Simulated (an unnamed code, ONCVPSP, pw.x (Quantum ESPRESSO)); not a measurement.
**Equation-of-state test of one ONCV potential (fluorine (F))**

```
Element                 : fluorine (F)
Generator               : ONCVPSP 4.0.1
Type                    : optimised norm-conserving Vanderbilt (ONCV)
Functional              : PBE
Relativity              : scalar-relativistic
Frozen core             : [He]
Valence charge          : 7
Reference configuration : 2s2 2p4.5 (charge +0.5)
Partial waves           : 2s: rc 0.70 bohr, ncon 3, nbas 7, qcut 11.5 1/bohr, 2 projectors, debl 1.6 Ha; 2p: rc 1.20 bohr, ncon 4, nbas 8, qcut 11.7 1/bohr, 1 projector
Local potential         : polynomial inside 0.45 bohr (lpopt 5, dvloc0 -1 Ha)
Core correction         : Teter function, fcfact 3.75, rcfact 1.8
```

Atomic tests: cutoffs needed: 54 Ha and 70 Ha (the cutoffs (Ha) at which the residual kinetic energy of the hardest occupied pseudo-wave falls to 1 and 0.1 mHa per electron); ghost test: no bound ghost flagged; no localised positive-energy state flagged; largest excitation error: +49 meV (all-electron minus pseudo) for 2s2 2p3, out of 4 test configurations.

Crystal test: fcc F in pw.x 7.5, no spin, 16³ k-points, Fermi–Dirac smearing 0.01 Ry, cutoffs 165/660 Ry. The reference is all-electron LAPW (unnamed code) with the same functional, mesh and smearing; V0 and B0 come from Birch–Murnaghan fits to the pressures at five volumes. Errors are pseudo minus all-electron; Δ is the rms difference of the E(V) curves that follow from these fits, minima aligned, over ±6 % about the mean V0. Mesh and smearing are coarse, so the numbers serve the comparison and aren't converged zero-temperature values; the lattice is a test structure that the element need not adopt.

All-electron: a0 = 3.468 Å (V0 = 10.43 Å³/atom), B0 = 43.0 GPa.

**Question.** How far does the potential miss the all-electron equation of state?

**Answer.** mean pressure error (GPa): +0.01; a0 (Å): 3.468; a0 error (%): +0.01; B0 error (%): +0.0; Δ (meV/atom): 0.0.

```tsv
V (Å³/atom)	P all-electron (GPa)	P pseudo (GPa)
9.902	2.59	2.60
10.162	1.20	1.21
10.423	0.02	0.03
10.684	-0.97	-0.97
10.944	-1.80	-1.80
```

**Question.** At the middle volume, how do free energy and pressure move when the wave cutoff is lowered (ecutrho kept at four times it)?

**Answer.**

```csv
cutoff (Ry),shift of F (meV/atom),shift of P (GPa)
74,+1626.0,-103.83
99,+164.6,-16.69
132,+3.1,-0.64
```

Input at the middle volume:

```
&control
  calculation='scf', prefix='x', pseudo_dir='./', outdir='./tmp', tstress=.true., disk_io='low'
/
&system
  ibrav=0, nat=1, ntyp=1, ecutwfc=165, ecutrho=660, nbnd=11,
  occupations='smearing', smearing='fd', degauss=0.01
/
&electrons
  conv_thr=1e-09, mixing_beta=0.4, electron_maxstep=70
/
ATOMIC_SPECIES
F 1.0 F.UPF
CELL_PARAMETERS angstrom
  0.00000000 1.73375442 1.73375442
  1.73375442 0.00000000 1.73375442
  1.73375442 1.73375442 0.00000000
ATOMIC_POSITIONS crystal
F 0.0000 0.0000 0.0000
K_POINTS automatic
16 16 16 0 0 0
```

```bash
pw.x < F.scf.in > F.scf.out
```

Lines of the output:

```
Message from routine setup:
     using ibrav=0 with symmetry is DISCOURAGED, use correct ibrav instead
     lattice parameter (alat)  =       4.6334  a.u.
     unit-cell volume          =      70.3379 (a.u.)^3
     number of electrons       =         7.00
     number of Kohn-Sham states=           11
     kinetic-energy cutoff     =     165.0000  Ry
     charge density cutoff     =     660.0000  Ry
     scf convergence threshold =      1.0E-09
     Exchange-correlation= PBE
     number of k points=   145  Fermi-Dirac smearing, width (Ry)=  0.0100
     iteration #  1     ecut=   165.00 Ry     beta= 0.40
     total energy              =     -50.23838950 Ry
     estimated scf accuracy    <       0.15653187 Ry
     iteration #  2     ecut=   165.00 Ry     beta= 0.40
     total energy              =     -50.25628379 Ry
     estimated scf accuracy    <       0.00527980 Ry
     iteration #  3     ecut=   165.00 Ry     beta= 0.40
     total energy              =     -50.25754536 Ry
     estimated scf accuracy    <       0.00004869 Ry
     iteration #  4     ecut=   165.00 Ry     beta= 0.40
     total energy              =     -50.25752099 Ry
     estimated scf accuracy    <       0.00015920 Ry
     iteration #  5     ecut=   165.00 Ry     beta= 0.40
     total energy              =     -50.25752605 Ry
     estimated scf accuracy    <       0.00000005 Ry
     iteration #  6     ecut=   165.00 Ry     beta= 0.40
     total energy              =     -50.25752611 Ry
     estimated scf accuracy    <       0.00000001 Ry
     iteration #  7     ecut=   165.00 Ry     beta= 0.40
     total energy              =     -50.25752612 Ry
     estimated scf accuracy    <          2.0E-09 Ry
     iteration #  8     ecut=   165.00 Ry     beta= 0.40
     the Fermi energy is    -1.3375 ev
!    total energy              =     -50.25752612 Ry
     estimated scf accuracy    <          1.0E-10 Ry
     smearing contrib. (-TS)   =      -0.01101413 Ry
     The total energy is F=E-TS. E is the sum of the following terms:
     one-electron contribution =     -16.48660329 Ry
     hartree contribution      =      12.23966950 Ry
     xc contribution           =     -11.71443943 Ry
     ewald contribution        =     -34.28513875 Ry
     convergence has been achieved in   8 iterations
          total   stress  (Ry/bohr**3)                   (kbar)     P=        0.28
```

The 8 pw.x runs together took about 2.5 min on one core of a shared server CPU.
